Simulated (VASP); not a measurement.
# ZrS2 (distorted fluorite): one PBE single-point calculation in two programs

```cif
data_structure
_symmetry_space_group_name_H-M 'P 1'
_symmetry_Int_Tables_number 1
_cell_length_a 4.5324
_cell_length_b 4.3032
_cell_length_c 4.3299
_cell_angle_alpha 59.838
_cell_angle_beta 61.500
_cell_angle_gamma 59.357
_cell_volume 59.98
loop_
_atom_site_label
_atom_site_type_symbol
_atom_site_fract_x
_atom_site_fract_y
_atom_site_fract_z
_atom_site_occupancy
Zr1 Zr 0.99240 0.00600 0.98050 1
S1 S 0.26060 0.24300 0.27750 1
S2 S 0.75340 0.75040 0.72110 1
```

The two codes use different PAW datasets and cutoffs. VASP's cell holds 24 valence electrons and the unnamed code's 24. The unnamed code's stress includes a Pulay correction; VASP's doesn't.

Cutoffs: 520 eV in VASP, 420 eV in the unnamed code. k meshes: 6×6×6 and 6×6×6.

|  | VASP | unnamed code |
| --- | --- | --- |
| gap between bands v and c on the k mesh | -0.23 eV (bands overlap: a metal) | -0.23 eV (bands overlap: a metal) |
| least direct gap on the k mesh | 0.15 eV | 0.15 eV |
| pressure | 3.7 GPa | 3.8 GPa |
| largest force | 1.34 eV/Å | 1.34 eV/Å |

Forces (eV/Å), VASP:

```tsv
atom	Fx	Fy	Fz
Zr	0.062	0.297	-0.325
S	-1.104	-0.656	0.397
S	1.042	0.359	-0.071
```

unnamed code:

```csv
atom,Fx,Fy,Fz
Zr,0.062,0.301,-0.324
S,-1.103,-0.658,0.396
S,1.041,0.357,-0.072
```

Run time: the PBE single point behind this (3 atoms in its input) took 44 s on one MPI rank of Intel Xeon 6975P-C. The command was `mpirun -np 1 vasp_std`. The host was shared, so the time is rough.
